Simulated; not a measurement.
# Cs$_{3}$VO$_{4}$: reading a single point

```
CELL_PARAMETERS angstrom
-3.10424 3.10424 4.24542
3.10424 -3.10424 4.24542
3.10424 3.10424 -4.24542
ATOMIC_POSITIONS crystal
V 0.00000 0.00000 0.00000
Cs 0.75000 0.25000 0.50000
Cs 0.25000 0.75000 0.50000
O 0.26530 0.26530 0.34060
O 0.73470 0.07530 0.00000
O 0.92470 0.92470 0.65940
O 0.07530 0.73470 0.00000
Cs 0.50000 0.50000 0.00000
```

Method: PBE, no spin polarisation; PAW, plane waves to 420 eV, 6×6×6 Γ-centred mesh, fermi-dirac occupations (width 0.1 eV), atoms fixed.

Problem. Where is the largest force?

Solution. The largest is on O4 (and as large on other atoms): 0.80 eV/Å, components (0.19, 0.19, 0.75). It makes 139° with the line to a nearest neighbour, V1 at 1.70 Å, pointing away from it.

Problem. What is the character of the valence top and the conduction bottom?

Solution. Within 0.7 eV of the edges, the states project mainly on O p (91 %) below the gap and on V d (60 %) and O p (24 %) above it.

Problem. What is the band gap?

Solution. The gap is 3.37 eV, indirect (the least direct gap found is 3.40 eV).

Problem. Describe some of the short contacts.

Solution. V–O at 1.70 Å: least valence density 1.41 e/Å³ and ELF 0.35 there. Cs–O at 2.65 Å: least valence density 0.24 e/Å³ and ELF 0.11 there, a closed-shell (ionic or weak) contact. These are pseudo-fields; inside the PAW spheres they differ from the all-electron ones.

Problem. Give the Bader charges.

Solution. Bader charges in e: Cs +0.81 to +0.84, V +2.11, O -1.14. In the mean V gives up most and O takes most.

Problem. What is the formation energy?

Solution. -1.92 eV an atom against the elements' usual phases (free molecules for gases, crystals otherwise, with no correction for O₂ or N₂), so it is bound against them; other compounds may still compete. Relaxing would lower it.

Problem. Is the cell too large or too small?

Solution. The pressure is 11.5 GPa (compression positive), so with the atoms held at these fractions the cell would first expand.

Origin: a known structure type with other elements, at an estimated volume, so it need not be a known compound. Caveats: no spin polarisation, so a magnetic state may lie lower.

The run behind this (8 atoms in its input) needed 73 s on one thread (processor not recorded). The program was a development build.
